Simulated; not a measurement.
This BW structure is the end of a relaxation. The cell was found from a structure generator's guess, not taken from experiment.

These are results of DFT PBE+D3(BJ), scalar-relativistic, plane waves, PAW, not measurements. Cutoff 420 eV, Γ-centred mesh, Gaussian smearing, no spin polarisation.

The sheet is periodic along a and b; c holds vacuum.

```
B W
1.0
     3.70326    0.00000    0.00000
    -1.85163    3.20712    0.00000
     0.00000    0.00000   31.36000
B W
2 2
Cartesian
  0.0000 0.0000 7.9342
  0.0000 0.0000 10.0658
  0.0000 2.1381 7.8503
  0.0000 2.1381 10.1497
```

Formation energies are uncorrected and refer to the elements' standard structures at the same level.

(1) What layer group does it have?

(2) How far does it lie from the elements in energy?

(3) Is it a metal?

## Answers

(1) p-6m2 (No. 78). In-plane cell: a = 3.703 Å, b = 3.703 Å, γ = 120.0°, thickness 2.30 Å between the outermost nuclei. B at height 0.08 Å has 1 B at 2.13 Å and 3 W at 2.14 Å; W at height 0.00 Å has 3 B at 2.14 Å and 1 W at 2.30 Å.

(2) +1.78 eV/atom. A positive value: parting into the elements would lower its energy.

(3) Yes, bands cross the Fermi level on the 12×12×1 mesh.

The last run used a 12×12×1 mesh for its 4-atom cell and Gaussian smearing of 0.10 eV. These runs have no spin–orbit coupling, which can matter for W. A structure relaxed within its symmetry needn't be a true minimum.

Wall-clock times with 4 atoms in the input, where recorded: PBE+D3(BJ) single point, 15 s; PBE+D3(BJ) cell relaxation (2 runs), 4 to 6.5 min each. They ran on one thread of Intel Xeon at 2.5 GHz (Skylake/Cascade Lake). Launch command: `dft run input.yaml --threads 1 --pin off --max-ram 2560MiB --backend cpu --events-out ev --progress --plain --runs-dir out`. Each time covers all that its run computed. The hosts were shared, and the program was a development build.
